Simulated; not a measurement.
Computed with DFT PBE, scalar-relativistic, plane waves, PAW. All cells share a 420 eV cutoff and Γ-centred k meshes spaced about 0.3 Å⁻¹ or finer (0.25 for metals, 2π included). No spin polarisation.

All energies are static (0 K, no zero-point motion).

Two relaxed structures of TaBi2O2:

A.

```cif
data_structure
_symmetry_space_group_name_H-M 'R-3m:H'
_symmetry_Int_Tables_number 166
_cell_length_a 3.4017
_cell_length_b 3.4017
_cell_length_c 30.0821
_cell_angle_alpha 90.000
_cell_angle_beta 90.000
_cell_angle_gamma 120.000
_cell_volume 301.47
loop_
_atom_site_label
_atom_site_type_symbol
_atom_site_symmetry_multiplicity
_atom_site_Wyckoff_symbol
_atom_site_fract_x
_atom_site_fract_y
_atom_site_fract_z
_atom_site_occupancy
Ta1 Ta 3 b 0.66667 0.33333 0.83333 1
Bi1 Bi 6 c 0.66667 0.33333 0.71828 1
O1 O 6 c 0.00000 0.00000 0.85672 1
```

B.

```cif
data_structure
_symmetry_space_group_name_H-M 'R-3m:H'
_symmetry_Int_Tables_number 166
_cell_length_a 3.3558
_cell_length_b 3.3558
_cell_length_c 32.5314
_cell_angle_alpha 90.000
_cell_angle_beta 90.000
_cell_angle_gamma 120.000
_cell_volume 317.26
loop_
_atom_site_label
_atom_site_type_symbol
_atom_site_symmetry_multiplicity
_atom_site_Wyckoff_symbol
_atom_site_fract_x
_atom_site_fract_y
_atom_site_fract_z
_atom_site_occupancy
Ta1 Ta 3 a 0.00000 0.00000 0.00000 1
Bi1 Bi 6 c 0.33333 0.66667 0.87704 1
O1 O 6 c 0.66667 0.33333 0.69092 1
```

Question: Which would you expect to be lower, and how large is the difference?

Answer: A is lower, by 53 meV/atom. A has space group R-3m (No. 166), 20.1 Å³/atom and no gap on its mesh; B has space group R-3m (No. 166), 21.2 Å³/atom and no gap. Counting O atoms around Bi and Ta (those within 1.25 times the shortest such distance or 1.15 times the sum of covalent radii; the shortest distance is added where it is long for a bond), A has Ta 6, Bi 3 from 3.4 Å and B has Ta 6, Bi 3 from 3.8 Å. In A, around Ta lie 6 O at 2.09 Å, 6 Ta at 3.40 Å and 2 Bi at 3.46 Å; Bi has 3 O at 3.39 Å, 6 Bi at 3.40 Å, 1 Ta at 3.46 Å and 3 Bi at 3.67 Å; O has 3 Ta at 2.09 Å, 3 O at 2.42 Å, 3 Bi at 3.39 Å and 6 O at 3.40 Å. In B, around Ta lie 6 O at 2.09 Å; Bi is surrounded by 9 Bi at 3.36–3.44 Å and 3 O at 3.75 Å; O has 3 Ta at 2.09 Å, 3 O at 2.50 Å, 6 O at 3.36 Å and 3 Bi at 3.75 Å. Both come from trial cells of a structure search, whose lowest cell (C2, 23.7 Å³/atom) lies 99 meV/atom below the lower of the two.

No dispersion correction is applied, so the spacing and binding between layers, chains or molecules are poorly described (R-3m at 21.2 Å³/atom), and this can change margins and order among such cells. Spin–orbit coupling, which can matter for Bi and Ta, is left out. In R-3m at 20.1 Å³/atom, R-3m at 21.2 Å³/atom an odd number of electrons in the primitive cell allows no gap without spin; a larger cell or a magnetic state could open one. Trial moments fell under 0.15 μB along the way in R-3m; another start might hold them. Cells relaxed within their symmetry can be saddle points. Some types were kept out of the candidates beforehand, so the set may lack a known form.

Wall-clock times with 5 atoms in the input, where recorded: PBE single point (4 runs), 29 to 46 s each on one thread; PBE cell relaxation (3 runs), 3.2 to 9.6 min each on 1 to 4 threads. They ran on Intel Xeon at 2.5 GHz (Skylake/Cascade Lake). Launch command of the longest: `dft run input.yaml --threads 1 --pin off --max-ram 2560MiB --backend cpu --events-out ev --progress --plain --runs-dir out`. The times give a sense of scale, and aren't a controlled comparison. The hosts were shared, so the times are rough. The program was a development build.
